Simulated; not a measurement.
## 4 guesses for SnSbS₂ and where they end

Level of theory: DFT PBE, scalar-relativistic, plane waves, PAW. Settings: cutoff 420 eV, Γ-centred meshes spaced at most about 0.3 Å⁻¹, and about 0.25 Å⁻¹ or finer for metals (2π included), Gaussian smearing. No spin polarisation in the final relaxations.

Each guess was relaxed in cell and atoms at zero pressure, within the symmetry of its start. Temperature and zero-point effects are left out. Coordination counts S or Sb atoms around Sn (for each partner element, those within 1.25 times its shortest distance or 1.15 times the sum of covalent radii, where it is the nearest in units of that sum or under 1.3; a plus sign parts groups by distance over the sum of covalent radii; the shortest distance is added where it exceeds 1.18 times the sum of covalent radii).

```
guess     made from  start group  V start (Å³/atom)  end group  V end (Å³/atom)  coordination at the end  gap on mesh (eV)  E over the lowest end (meV/atom)
    1  AgSbTe2 type       P4/mmm               24.6     P4/mmm             24.7          Sn 6 from 2.9 Å                 0                                 0
    2  RbGdSe2 type         R-3m               26.1          ?                ?                        ?                 ?                                 ?
    3   ZnSnP2 type        P-4m2               28.7      P-4m2             24.6        Sn 4+4 from 3.0 Å                 0                                47
    4  NiSn2Au type        P-3m1               23.9      P-3m1             24.2          Sn 6 from 3.0 Å                 0                                56
```

Guess 2 as it starts:

```yaml
crystal:
  lattice:
    - [2.00822, 1.15944, 7.46697]
    - [-2.00822, 1.15944, 7.46697]
    - [0.00000, -2.31889, 7.46697]
  atoms:
    - { symbol: Sn, position: [0.00000, 0.00000, 0.00000] }
    - { symbol: Sb, position: [0.50000, 0.50000, 0.50000] }
    - { symbol: S, position: [0.76753, 0.76753, 0.76753] }
    - { symbol: S, position: [0.23247, 0.23247, 0.23247] }
```

Q: Predict the end of this guess and its energy over the lowest end.

A: It ends in Sn and Sb ordered on rock salt sites, space group R-3m (No. 166), with a = 3.810 Å, c = 22.831 Å, 23.9 Å³/atom and no gap. It lies 4 meV/atom over the lowest end, within the noise of guess 1 and below guess 3. Counting S or Sb atoms around Sn, this end has Sn 6 from 3.0 Å and the lowest (guess 1) has Sn 6 from 2.9 Å.

```cif
data_structure
_symmetry_space_group_name_H-M 'P 1'
_symmetry_Int_Tables_number 1
_cell_length_a 7.9218
_cell_length_b 7.9218
_cell_length_c 7.9218
_cell_angle_alpha 27.829
_cell_angle_beta 27.829
_cell_angle_gamma 27.829
_cell_volume 95.67
loop_
_atom_site_label
_atom_site_type_symbol
_atom_site_fract_x
_atom_site_fract_y
_atom_site_fract_z
_atom_site_occupancy
Sn1 Sn 0.00000 0.00000 0.00000 1
Sb1 Sb 0.50000 0.50000 0.50000 1
S1 S 0.75399 0.75399 0.75399 1
S2 S 0.24601 0.24601 0.24601 1
```

The zero of energy is the elements' standard structures at the same level; no fitted shifts are applied. The references include grey tin.

Q: Is the lowest end bound against the elements?

A: Yes: its formation energy is −0.16 eV/atom. Whether it is stable depends on the other phases of the system, which aren't compared here.

The k mesh leaves some 4 meV/atom of noise in the energy of each metallic cell. Spin–orbit coupling, which can matter for Sb, is left out. In P4/mmm, R-3m, P-4m2, P-3m1 an odd number of electrons in the primitive cell allows no gap without spin; a larger cell or a magnetic state could open one. The reference form of S is held partly by dispersion forces, which this level lacks. Cells relaxed within their symmetry can be saddle points. A lower structure may well exist outside this small set. Some candidate types were left out of the draw beforehand, so a known form may be missing.

Cost: 4 of the runs behind this (PBE cell relaxation; inputs of 4 atoms) took 80 s to 3.3 min of wall time each, on one thread of Arm Neoverse V2. Launch command: `dft run input.yaml --threads 1 --pin off --max-ram 2560MiB --backend cpu --events-out ev --progress --plain --runs-dir out`. The hosts were shared, so the times are rough. The program was a development build.
